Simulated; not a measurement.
# HgS (Metacinnabar): testing the settings of Wannier runs

Which of these Wannier inputs for HgS (Metacinnabar) end well? Each is run as it stands.

Computed with an electronic-structure code (plane waves, PAW; the settings change from run to run, as each input shows, unless a step's input says otherwise).

3 further runs of the same task are left out: 3 that didn't finish. Runs told in other sessions of the task aren't counted.

## 1. Starting point

The structure is cubic, space group F-43m (No. 216). Conventional cell: a = 5.930 Å, b = 5.930 Å, c = 5.930 Å, α = 90.00°, β = 90.00°, γ = 90.00°. Hg (site symmetry -43m) has 4 S at 2.57 Å in its first shell of neighbours. S (site symmetry -43m) has 4 Hg at 2.57 Å in its first shell of neighbours.

Structure file:

```xyz
2
Lattice="0.0000 2.9652 2.9652 2.9652 0.0000 2.9652 2.9652 2.9652 0.0000" Properties=species:S:1:pos:R:3 pbc="T T T"
Hg    0.0000    0.0000    0.0000
S     1.4826    1.4826    1.4826
```

The cell was relaxed beforehand with r2SCAN; those runs aren't shown. No run includes spin-orbit coupling, which matters for Hg.

## 2. Try 1

input.yaml

```yaml
crystal:
  lattice:
    - [0.0, 2.9651871337, 2.9651871337]
    - [2.9651871337, 0.0, 2.9651871337]
    - [2.9651871337, 2.9651871337, 0.0]
  atoms:
    - { symbol: Hg, position: [0.0, 0.0, 0.0] }
    - { symbol: S, position: [0.25, 0.25, 0.25] }
kpoints:
  mp_grid: { grid: [6, 6, 6] }
  band_path:
    path:
      - [[0.0, 0.0, 0.0], [-0.5, -0.5, -1.172806725402e-33], [-0.375, -0.375, 0.25]]
      - [[-0.375, -2.377769831794e-17, 0.375], [0.0, 0.0, 0.0], [-1.214601985387e-16, -1.544170915654e-17, 0.5], [-0.5, -0.25, 0.25], [-0.5, -0.5, -1.172806725402e-33]]
    npoints: 10
hamiltonian:
  xc: pbe
scf:
  occupations: { method: fermi_dirac, width: 0.02 }
  n_extra_bands: 8
output:
  forces: false
  stress: false
  eigenvalues: true
  wannier:
    kmesh: [6, 6, 6]
    projections:
      - { species: S, l: s, shell: 3 }
      - { species: S, l: p, shell: 3 }
      - { species: Hg, l: s, shell: 6 }
      - { species: Hg, l: p, shell: 6 }
    minimise: true
    write_hr: true
    conv_tol: 1.0e-08
    max_iter: 3000
    disentanglement: { window: [-18.31, 23.69], frozen_window: [1.69, 9.19] }
```

Launch:

```sh
> dft run input.yaml --threads 4 --pin off --max-ram 3686MiB --backend cpu --events-out ev --progress --plain --runs-dir out
```

The log of the run:

```text
Warning: RAYON_NUM_THREADS=4 ignored (pool sized by the plan → 4); use --threads N
Hg: the file doesn't list 6p, so it is added from the neutral free atom; the dataset's partial waves leave at most 2.0e-4 of an orbital's norm unspanned inside its sphere
scf.n_extra_bands = 8 over 13 filled bands (N_el = 26.0): the run solves 21 bands
Engine: dft, aarch64-unknown-linux-gnu
Pseudopotentials: kind: paw
Pseudopotential: Hg, paw, valence charge 20, recommended cutoff 420 eV (normal), Hg.paw
Pseudopotential: S, paw, valence charge 6, recommended cutoff 420 eV (normal), S.paw
Functional definition: PBE
  parameter kappa = 0.804
  parameter beta = 0.06672455060314922
  exchange = pbe_x(kappa = kappa, mu = beta*pi^2/3)
  correlation = pbe_c(beta = beta)
Crystal: 2 atoms, lattice volume = 52.142 Å³
Basis set: ecut = 420 eV, 965 PW (Γ)
Bands: 21, of which v1, the nominal top of the filled ones, is band 13 counted from 1 (12 counted from 0)
Symmetry: 24 space group operations
Space group: F-43m (ITA 216), of the structure as read, at distance tolerance 3.7e-5 Å
k-points: 16 of 216 (time reversal used)
Non-local potential: Hg, projectors of the file, l = 0: 3, l = 1: 2, l = 2: 2, l = 3: 1
Non-local potential: S, projectors of the file, l = 0: 2, l = 1: 2, l = 2: 2
PAW form: soft (Blöchl's): semilocal exchange-correlation on the pseudo side does not see the compensation charge
PAW one-centre angular grid: Hg, 590 points (default); XC on 64 Gauss nodes
PAW one-centre angular grid: S, 110 points (default); XC on 64 Gauss nodes
Initial density: superposition of atomic densities (neutral atoms: chi_scale 0, normalization atom), corrected by the library's trained network
Initial wavefunctions: pseudopotential atomic-orbital guess
Functional: x = pbe(κ = 0.804, μ = 0.2195149727645171), c = pbe(β = 0.06672455060314922)
SCF iter   1: F=—  HF=-14715.796919 eV  |F-HF|=—  |Δ(HF+E_count)|=         —  Δρ=9.75e-4  dr2=6.70e-4  ethr=1.77e-3  ⟨swp⟩=6.1  Hψ=1661  notcnv=0  defer=1
preconditioner: auto → none  [insulator: Δε(μ)=1.013 eV  Ē_g=14.432 eV  σ=0.020 eV  W_gap=0.67  n_scr=14 (ndim 8)  ℏωp=21.8 eV  f_vac=0.136  D(μ)=0.31/eV (n_scr^D=0)  ε∞_Penn≈3.3]
SCF iter   2: F=—  HF=-14715.797460 eV  |F-HF|=—  |Δ(HF+E_count)|=   5.41e-4  Δρ=5.32e-4  dr2=1.34e-4  ethr=2.58e-6  ⟨swp⟩=2.6  Hψ=767  notcnv=0  defer=43
SCF iter   3: F=—  HF=-14715.797464 eV  |F-HF|=—  |Δ(HF+E_count)|=   3.85e-6  Δρ=2.06e-4  dr2=1.13e-5  ethr=5.14e-7  ⟨swp⟩=2.1  Hψ=422  notcnv=0  defer=43
SCF iter   4: F=—  HF=-14715.797487 eV  |F-HF|=—  |Δ(HF+E_count)|=   2.34e-5  Δρ=4.57e-5  dr2=5.27e-7  ethr=4.34e-8  ⟨swp⟩=2.0  Hψ=431  notcnv=0  defer=43
iter 5 did not close the SCF: its close was put off for the readings that it lacked (scf_convergence_deferred on its scf_iter line)
SCF iter   5: F=-14715.797489 eV  HF=-14715.797489 eV  |F-HF|=3.41e-8  |Δ(HF+E_count)|=   2.02e-6  Δρ=7.07e-6  dr2=2.39e-8  ethr=2.03e-9  ⟨swp⟩=2.0  Hψ=435  notcnv=0  defer=43
SCF iter   6: F=-14715.797489 eV  HF=-14715.797489 eV  |F-HF|=6.67e-9  |Δ(HF+E_count)|=   3.92e-8  Δρ=2.84e-6  dr2=2.07e-9  ethr=9.20e-11  ⟨swp⟩=4.8  Hψ=1187  notcnv=0
SCF 1 converged in 6 iterations: F = -14715.797489 eV  dr2 = 2.07e-9
NSCF: frozen V_eff on 62 k-points
NSCF: frozen V_eff on 19 k-points
the Wannier pass solved 19 of the 216 points of its mesh, and has the states at the others by symmetry: states obtained by the crystal's operations at points that were solved too leave a residual of 4.67e-13 eV (read by the count's bands and the next), within 6.67e-6 eV
NSCF: frozen V_eff on 19 k-points
the Wannier pass solved 19 of the 216 points of its mesh, and has the states at the others by symmetry: states obtained by the crystal's operations at points that were solved too leave a residual of 6.16e-13 eV (read by the count's bands and the next), within 6.67e-6 eV
SCF converged after 6 iterations
Free energy (F): -14715.797489 eV
Harris-Foulkes:  -14715.797489 eV  (|F-HF|=6.67e-9)
Internal energy: -14715.797135 eV  (E = F + TS)
E sigma→0 (E₀):  -14715.797312 eV
Entropy (-TS):   -0.000354 eV (-0.177 meV/atom)
Fermi energy:    7.699913 eV
--- Per-component energies (eV) ---
  E_band       = -505.444210
  E_kinetic    = 708.801649
  E_local      = -3487.098585  (includes V_loc(G=0)·N_el)
  E_nonlocal   = 101.668370
  E_hartree    = 1482.281882
  E_xc         = -316.584675
  E_vxc        = -348.485612  (∫ρ·V_xc dr)
  E_paw        = -10544.300085  (= ΣΔE_a)
  E_vpaw       = -444.893487  (= ΣTr[D̂ρ^β])
  E_aug_tail   = 0.000945  (compensation charges beyond the density's cutoff)
  E_ewald      = -2660.566637
  E_smearing   = -0.000354  (= −TS)
  E_closure    = 0.000000  (closes the sum)
  Σ components = -14715.797489   (vs F -14715.797489, Δ=0.00e0)
--- Band table (eV; the first three rows and the last of 16) ---
  k-point 0: bands = ["-106.3783", "-54.8527", "-54.8527", "-54.8527", "-5.2956", "0.8324", "0.8324", "0.8324", "1.6649", "1.6649", "7.1908", "7.6860", "7.6860", "7.6860", "13.7476", "13.7476", "13.7476", "17.5184", "19.1026", "19.1026", "20.6904"]
  k-point 1: bands = ["-106.3783", "-54.8529", "-54.8527", "-54.8527", "-5.1755", "0.8900", "0.8900", "0.8921", "1.6629", "1.6629", "5.7549", "7.4491", "7.4491", "8.7039", "13.2350", "14.0653", "14.0653", "18.3425", "18.3425", "18.6054", "20.3176"]
  k-point 2: bands = ["-106.3783", "-54.8532", "-54.8528", "-54.8528", "-4.9262", "0.9874", "0.9874", "1.2508", "1.6918", "1.6918", "3.8834", "7.0008", "7.0008", "9.2258", "13.7193", "14.4272", "14.4272", "17.9764", "18.5389", "18.5389", "22.5428"]
  k-point 15: bands = ["-106.3783", "-54.8533", "-54.8531", "-54.8530", "-4.6322", "1.1121", "1.3063", "1.4740", "1.7138", "2.2913", "2.8182", "5.1902", "5.5074", "11.2531", "12.3037", "15.3489", "15.7383", "17.9926", "19.9689", "20.3092", "20.4198"]
Error: a combination of the trial orbitals is all but absent from the optimal subspace at ik = 0: its weight there is 1.8e-15 of the largest combination's or less, which the computation cannot tell from zero, so that the projections give no starting gauge (the trial orbitals are those of output.wannier.projections, and ik = 0 is k-point 1 of the .win and .amn files); move output.wannier.disentanglement.frozen_window, whose bands are always kept in the subspace
```

Run time: 15 s. Hardware: 4 threads of Arm Neoverse V1, shared host; peak memory 0.39 GiB.

Diagnosis: The run stopped with an error. Some combination of the trial orbitals has almost no weight, at one k point, in the states chosen from the window. Cure: choose trial orbitals that match the bands, or move the windows as the message advises.

## 3. Try 2

input.yaml: that of step 2 with these lines changed.

```diff
@@ -26,7 +26,3 @@
     kmesh: [6, 6, 6]
-    projections:
-      - { species: S, l: s, shell: 3 }
-      - { species: S, l: p, shell: 3 }
-      - { species: Hg, l: s, shell: 6 }
-      - { species: Hg, l: p, shell: 6 }
+    projections: [{ species: Hg, l: d, shell: 5 }, { species: S, l: p, shell: 3 }]
     minimise: true
@@ -35,2 +31,2 @@
     max_iter: 3000
-    disentanglement: { window: [-18.31, 23.69], frozen_window: [1.69, 9.19] }
+    disentanglement: { window: [-2.31, 16.69], frozen_window: [1.69, 8.69] }
```

Launch:

```sh
> dft run input.yaml --threads 4 --pin off --max-ram 3686MiB --backend cpu --events-out ev --progress --plain --runs-dir out
```

The log of the run:

```text
Warning: RAYON_NUM_THREADS=4 ignored (pool sized by the plan → 4); use --threads N
scf.n_extra_bands = 8 over 13 filled bands (N_el = 26.0): the run solves 21 bands
Engine: dft, aarch64-unknown-linux-gnu
Pseudopotentials: kind: paw
Pseudopotential: Hg, paw, valence charge 20, recommended cutoff 420 eV (normal), Hg.paw
Pseudopotential: S, paw, valence charge 6, recommended cutoff 420 eV (normal), S.paw
Functional definition: PBE
  parameter kappa = 0.804
  parameter beta = 0.06672455060314922
  exchange = pbe_x(kappa = kappa, mu = beta*pi^2/3)
  correlation = pbe_c(beta = beta)
Crystal: 2 atoms, lattice volume = 52.142 Å³
Basis set: ecut = 420 eV, 965 PW (Γ)
Bands: 21, of which v1, the nominal top of the filled ones, is band 13 counted from 1 (12 counted from 0)
Symmetry: 24 space group operations
Space group: F-43m (ITA 216), of the structure as read, at distance tolerance 3.7e-5 Å
k-points: 16 of 216 (time reversal used)
Non-local potential: Hg, projectors of the file, l = 0: 3, l = 1: 2, l = 2: 2, l = 3: 1
Non-local potential: S, projectors of the file, l = 0: 2, l = 1: 2, l = 2: 2
PAW form: soft (Blöchl's): semilocal exchange-correlation on the pseudo side does not see the compensation charge
PAW one-centre angular grid: Hg, 590 points (default); XC on 64 Gauss nodes
PAW one-centre angular grid: S, 110 points (default); XC on 64 Gauss nodes
Initial density: superposition of atomic densities (neutral atoms: chi_scale 0, normalization atom), corrected by the library's trained network
Initial wavefunctions: pseudopotential atomic-orbital guess
Functional: x = pbe(κ = 0.804, μ = 0.2195149727645171), c = pbe(β = 0.06672455060314922)
SCF iter   1: F=—  HF=-14715.796919 eV  |F-HF|=—  |Δ(HF+E_count)|=         —  Δρ=9.75e-4  dr2=6.70e-4  ethr=1.77e-3  ⟨swp⟩=6.1  Hψ=1661  notcnv=0  defer=1
preconditioner: auto → none  [insulator: Δε(μ)=1.013 eV  Ē_g=14.432 eV  σ=0.020 eV  W_gap=0.67  n_scr=14 (ndim 8)  ℏωp=21.8 eV  f_vac=0.136  D(μ)=0.31/eV (n_scr^D=0)  ε∞_Penn≈3.3]
SCF iter   2: F=—  HF=-14715.797460 eV  |F-HF|=—  |Δ(HF+E_count)|=   5.41e-4  Δρ=5.32e-4  dr2=1.34e-4  ethr=2.58e-6  ⟨swp⟩=2.6  Hψ=767  notcnv=0  defer=43
SCF iter   3: F=—  HF=-14715.797464 eV  |F-HF|=—  |Δ(HF+E_count)|=   3.85e-6  Δρ=2.06e-4  dr2=1.13e-5  ethr=5.14e-7  ⟨swp⟩=2.1  Hψ=422  notcnv=0  defer=43
SCF iter   4: F=—  HF=-14715.797487 eV  |F-HF|=—  |Δ(HF+E_count)|=   2.34e-5  Δρ=4.57e-5  dr2=5.27e-7  ethr=4.34e-8  ⟨swp⟩=2.0  Hψ=431  notcnv=0  defer=43
iter 5 did not close the SCF: its close was put off for the readings that it lacked (scf_convergence_deferred on its scf_iter line)
SCF iter   5: F=-14715.797489 eV  HF=-14715.797489 eV  |F-HF|=3.41e-8  |Δ(HF+E_count)|=   2.02e-6  Δρ=7.07e-6  dr2=2.39e-8  ethr=2.03e-9  ⟨swp⟩=2.0  Hψ=435  notcnv=0  defer=43
SCF iter   6: F=-14715.797489 eV  HF=-14715.797489 eV  |F-HF|=6.67e-9  |Δ(HF+E_count)|=   3.92e-8  Δρ=2.84e-6  dr2=2.07e-9  ethr=9.20e-11  ⟨swp⟩=4.8  Hψ=1187  notcnv=0
SCF 1 converged in 6 iterations: F = -14715.797489 eV  dr2 = 2.07e-9
NSCF: frozen V_eff on 62 k-points
NSCF: frozen V_eff on 19 k-points
the Wannier pass solved 19 of the 216 points of its mesh, and has the states at the others by symmetry: states obtained by the crystal's operations at points that were solved too leave a residual of 4.67e-13 eV (read by the count's bands and the next), within 6.67e-6 eV
SCF converged after 6 iterations
Free energy (F): -14715.797489 eV
Harris-Foulkes:  -14715.797489 eV  (|F-HF|=6.67e-9)
Internal energy: -14715.797135 eV  (E = F + TS)
E sigma→0 (E₀):  -14715.797312 eV
Entropy (-TS):   -0.000354 eV (-0.177 meV/atom)
Fermi energy:    7.699913 eV
--- Per-component energies (eV) ---
  E_band       = -505.444210
  E_kinetic    = 708.801649
  E_local      = -3487.098585  (includes V_loc(G=0)·N_el)
  E_nonlocal   = 101.668370
  E_hartree    = 1482.281882
  E_xc         = -316.584675
  E_vxc        = -348.485612  (∫ρ·V_xc dr)
  E_paw        = -10544.300085  (= ΣΔE_a)
  E_vpaw       = -444.893487  (= ΣTr[D̂ρ^β])
  E_aug_tail   = 0.000945  (compensation charges beyond the density's cutoff)
  E_ewald      = -2660.566637
  E_smearing   = -0.000354  (= −TS)
  E_closure    = 0.000000  (closes the sum)
  Σ components = -14715.797489   (vs F -14715.797489, Δ=0.00e0)
--- Band table (eV; the first three rows and the last of 16) ---
  k-point 0: bands = ["-106.3783", "-54.8527", "-54.8527", "-54.8527", "-5.2956", "0.8324", "0.8324", "0.8324", "1.6649", "1.6649", "7.1908", "7.6860", "7.6860", "7.6860", "13.7476", "13.7476", "13.7476", "17.5184", "19.1026", "19.1026", "20.6904"]
  k-point 1: bands = ["-106.3783", "-54.8529", "-54.8527", "-54.8527", "-5.1755", "0.8900", "0.8900", "0.8921", "1.6629", "1.6629", "5.7549", "7.4491", "7.4491", "8.7039", "13.2350", "14.0653", "14.0653", "18.3425", "18.3425", "18.6054", "20.3176"]
  k-point 2: bands = ["-106.3783", "-54.8532", "-54.8528", "-54.8528", "-4.9262", "0.9874", "0.9874", "1.2508", "1.6918", "1.6918", "3.8834", "7.0008", "7.0008", "9.2258", "13.7193", "14.4272", "14.4272", "17.9764", "18.5389", "18.5389", "22.5428"]
  k-point 15: bands = ["-106.3783", "-54.8533", "-54.8531", "-54.8530", "-4.6322", "1.1121", "1.3063", "1.4740", "1.7138", "2.2913", "2.8182", "5.1902", "5.5074", "11.2531", "12.3037", "15.3489", "15.7383", "17.9926", "19.9689", "20.3092", "20.4198"]
Error: a combination of the trial orbitals is all but absent from the optimal subspace at ik = 0: its weight there is 1.8e-15 of the largest combination's or less, which the computation cannot tell from zero, so that the projections give no starting gauge (the trial orbitals are those of output.wannier.projections, and ik = 0 is k-point 1 of the .win and .amn files); move output.wannier.disentanglement.frozen_window, whose bands are always kept in the subspace
```

Wall time 2.5 s (4 threads of Arm Neoverse V1, shared host); peak memory 0.35 GiB.

**Diagnosis.** It ended in an error. Some combination of the trial orbitals has almost no weight, at one k point, in the states chosen from the window. Fix: choose trial orbitals that match the bands, or move the windows as the message advises.

## 4. Try 3

input.yaml: that of step 3 with these lines changed.

```diff
@@ -19,3 +19,3 @@
   occupations: { method: fermi_dirac, width: 0.02 }
-  n_extra_bands: 8
+  n_extra_bands: 6
 output:
@@ -26,3 +26,3 @@
     kmesh: [6, 6, 6]
-    projections: [{ species: Hg, l: d, shell: 5 }, { species: S, l: p, shell: 3 }]
+    projections: [{ species: Hg, l: d, shell: 5 }]
     minimise: true
@@ -30,3 +30,3 @@
     conv_tol: 1.0e-08
-    max_iter: 3000
-    disentanglement: { window: [-2.31, 16.69], frozen_window: [1.69, 8.69] }
+    max_iter: 1000
+    disentanglement: { window: [13.69, -0.31] }
```

Launch:

```sh
> dft run input.yaml --threads 4 --pin off --max-ram 3686MiB --backend cpu --events-out ev --progress --plain --runs-dir out
```

The log of the run:

```text
Error: invalid value for `output.wannier.disentanglement.window`: [13.69, -0.31] eV must be finite with min < max
```

It took 0.12 s on 4 threads of Arm Neoverse V1, shared host; peak memory 0.075 GiB.

**Diagnosis.** The program refused the input. The outer window runs backwards. Cure: put the lower energy first.

## 5. Summary

```tsv
try	settings	ended	fault	time
1	PBE, 8 functions, 6×6×6, window -18.31 to 23.69 eV, frozen 1.69 to 9.19 eV	stopped by an error	some combination of the trial orbitals has almost no weight, at one k point, in the states chosen from the window	15 s
2	PBE, 8 functions, 6×6×6, window -2.31 to 16.69 eV, frozen 1.69 to 8.69 eV	stopped by an error	some combination of the trial orbitals has almost no weight, at one k point, in the states chosen from the window	2.5 s
3	PBE, 5 functions, 6×6×6, window 13.69 to -0.31 eV	refused	the outer window runs backwards	0.12 s
```

**Reading.** 2 stopped by an error, 1 refused. No run passed without a fault or warning, so no result is quoted.
